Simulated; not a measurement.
This trial cell of Si₃B₅ was written down by chemical analogy (R3m, No. 160). Its size is a guess.

Space group R3m:H (No. 160). a = 3.050 Å, b = 3.050 Å, c = 29.860 Å, α = 90.00°, β = 90.00°, γ = 120.00°
```
atom  site  symmetry       x       y       z
  Si    3a        3m  0.0000  0.0000  0.0000
  Si    3a        3m  0.6667  0.3333  0.2708
  Si    3a        3m  0.0000  0.0000  0.2500
   B    3a        3m  0.3333  0.6667  0.1667
   B    3a        3m  0.3333  0.6667  0.1042
   B    3a        3m  0.6667  0.3333  0.0833
   B    3a        3m  0.6667  0.3333  0.0208
   B    3a        3m  0.0000  0.0000  0.1875
```

Computed with DFT PBE, scalar-relativistic, plane waves, PAW. Cutoff 420 eV, Gaussian smearing, Γ-centred meshes. Cell and atoms relax first on a coarse mesh, the cell is then made exact in the group found at 0.06 to 0.08 Å, and last on a converged mesh; the steps can't lower the symmetry of their start. No spin polarisation.

A guess keeps its type if space group and coordination stay and the shape of the cell changes little (axis ratios within about 15 %, angles within 6°); the volume may change.

Task: Does it keep its structure type, or change into something else?

Result: It doesn't keep its type. The symmetry stays R3m (No. 160). The volume per atom grows by 7.1 %, from 10.0 to 10.7 Å³. The shortest distance goes from 1.87 Å (Si–B, B–B and Si–Si) to 1.67 Å (B–B). The ratio c/a of the conventional cell changes by a factor of 1.03. Counting neighbours within 15 % of an atom's shortest distance, the start has B 4, Si 4 and the end B 1/4/6, Si 3/4. In detail, at the end Si on its first site is surrounded by 3 B at 1.98 Å and 1 Si at 2.37 Å; Si on its second site is surrounded by 1 Si at 2.37 Å and 3 Si at 2.56 Å; B on its first site is surrounded by 1 B at 1.70 Å and 3 Si at 2.03 Å; 5 more sites not described.

```
CELL_PARAMETERS angstrom
1.54627 0.89274 10.37346
-1.54627 0.89274 10.37346
0.00000 -1.78547 10.37346
ATOMIC_POSITIONS crystal
Si 0.01716 0.01716 0.01716
Si 0.94093 0.94093 0.94093
Si 0.21529 0.21529 0.21529
B 0.51748 0.51748 0.51748
B 0.46298 0.46298 0.46298
B 0.76491 0.76491 0.76491
B 0.71130 0.71130 0.71130
B 0.11995 0.11995 0.11995
```

Energies over the elements count from the elements' standard structures at the same level, with no fitted energy shifts.

Task: At what energy does it end?

Result: +0.49 eV/atom. The separate elements lie lower, so it is unstable against them.

The last run used a 12×12×12 mesh for its 8-atom cell and Gaussian smearing of 0.10 eV. The cell is a metal run without spin; a magnetic state may lie lower. A structure relaxed within its symmetry needn't be a true minimum. Another cell of the same search, in C2, lies 200 meV/atom lower, so this cell isn't the stable form at this level.

In counts of neighbours, a slash parts the counts of unlike sites.

Time and hardware: 3 of the runs behind this (PBE cell relaxation; inputs of 8 atoms) took 29 to 74 s of wall time each, on one thread of AMD EPYC 9R45 (Zen 5). Launch command: `dft run input.yaml --threads 1 --pin off --max-ram 2560MiB --backend cpu --events-out ev --progress --plain --runs-dir out`. The hosts were shared, so the times are rough. The program was a development build.
